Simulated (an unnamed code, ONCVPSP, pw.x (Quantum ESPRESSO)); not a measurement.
**W (Z = 74): does the ONCV potential hold in the solid?**

tungsten, optimised norm-conserving Vanderbilt (ONCV), made with ONCVPSP 4.0.1.1 (patched build) (PBEsol, scalar-relativistic). Core [Kr] 4d10 4f14, reference 5s2 5p6 5d4 6s1.5 6p0.5. Waves: 5s+6s: rc 1.85 bohr, ncon 4, nbas 8, qcut 5.9 1/bohr, 2 projectors; 5p+6p: rc 1.80 bohr, ncon 4, nbas 9, qcut 7.4 1/bohr, 3 projectors, debl 1.4 Ha; 5d: rc 2.70 bohr, ncon 4, nbas 8, qcut 5.4 1/bohr, 1 projector. Local part: polynomial inside 1.30 bohr (lpopt 5, dvloc0 3 Ha). Core correction: none.

Atomic tests: cutoffs needed: 13 Ha and 21 Ha (the cutoffs (Ha) at which the residual kinetic energy of the hardest occupied pseudo-wave falls to 1 and 0.1 mHa per electron); ghost test: no bound ghost flagged; no localised positive-energy state flagged; largest excitation error: -8.0 meV (all-electron minus pseudo) for 5s2 5p6 5d4 6s0 6p0, out of 4 test configurations.

Crystal test: fcc W in pw.x 7.5, no spin, 14³ k-points, Fermi–Dirac smearing 0.01 Ry, cutoffs 50/200 Ry. The reference is all-electron LAPW (unnamed code) with the same functional, mesh and smearing; V0 and B0 come from Birch–Murnaghan fits to the pressures at five volumes. Errors are pseudo minus all-electron; Δ is the rms difference of the E(V) curves that follow from these fits, minima aligned, over ±6 % about the mean V0. Mesh and smearing are coarse, so the numbers serve the comparison and aren't converged zero-temperature values; the lattice is a test structure that the element need not adopt.

| V (Å³/atom) | P all-electron (GPa) | P pseudo (GPa) |
| --- | --- | --- |
| 15.195 | 17.15 | 14.69 |
| 15.595 | 8.12 | 5.96 |
| 15.995 | 0.14 | -1.76 |
| 16.395 | -6.90 | -8.58 |
| 16.795 | -13.11 | -14.60 |

All-electron: a0 = 4.000 Å (V0 = 16.00 Å³/atom), B0 = 298.8 GPa.

Pseudopotential: mean pressure error (GPa): -1.94; a0 (Å): 3.992; a0 error (%): -0.22; B0 error (%): -0.7; Δ (meV/atom): 6.8.

Q: At the middle volume, how do free energy and pressure move when the wave cutoff is lowered (ecutrho kept at four times it)?

A:

```json
{"cutoff (Ry)": "22", "shift of F (meV/atom)": "+519.7", "shift of P (GPa)": "-19.99"}
{"cutoff (Ry)": "30", "shift of F (meV/atom)": "+167.8", "shift of P (GPa)": "-3.66"}
{"cutoff (Ry)": "40", "shift of F (meV/atom)": "+28.3", "shift of P (GPa)": "-1.67"}
```

The run at the middle volume (104 k-points, 7 iterations) took about 17 s on one core of a shared host (Neoverse-N1, 64 threads, 124 GiB, load 57).
